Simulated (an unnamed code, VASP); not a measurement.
**One calculation of InGaAs2, two programs**

```
In Ga As
1.0
     5.62306    0.00000    0.00000
     0.00000    5.62306    0.00000
     0.00000    0.00000    3.39555
In Ga As
1 1 2
Direct
  0.50000 0.50000 0.95941
  0.00000 0.00000 0.38377
  0.50000 0.00000 0.61745
  0.00000 0.50000 0.61745
```

Alike in both runs: task single point; functional PBE; k mesh 4 × 4 × 6; occupations gaussian, width 0.1 eV; no spin polarisation.

|  | VASP | unnamed code |
| --- | --- | --- |
| version | VASP 6.6.1 | unnamed code |
| potentials or method | VASP PAW PBE potentials, release 64 (In_d, Ga_d, As) | scalar-relativistic, plane waves, PAW |
| plane-wave cutoff (eV) | 520 | 420 |
| valence electrons in the cell | 36 | 56 |

```csv
,VASP,unnamed code,unnamed code less VASP
gap on the k mesh at the Fermi level (eV),none,none,-
pressure (GPa),-7.3,-7.3,-0.02
largest component of the traceless stress (GPa),1.42,1.43,+0.013
rms of the force components (eV/Å),0.098,0.099,+0.0010
```

Atom by atom the forces differ by 0.001 eV/Å (rms over components). A gap of «none» marks a metal or a gap that the smearing closes. The functional is the same, so the differences come from potentials, cutoffs and numerics. The two sets of potentials don't hold the same shells in valence.

Run times:

- unnamed code: 6.6 s of wall time on 1 thread of an Arm Neoverse V2, started by `dft run input.yaml --threads 1 --pin off --max-ram 2560MiB --backend cpu --events-out ev --progress --plain --runs-dir out`.

Each time is that of a single run on a shared host, so it is rough. A time includes anything else that the run computed. The unnamed code was a development build.
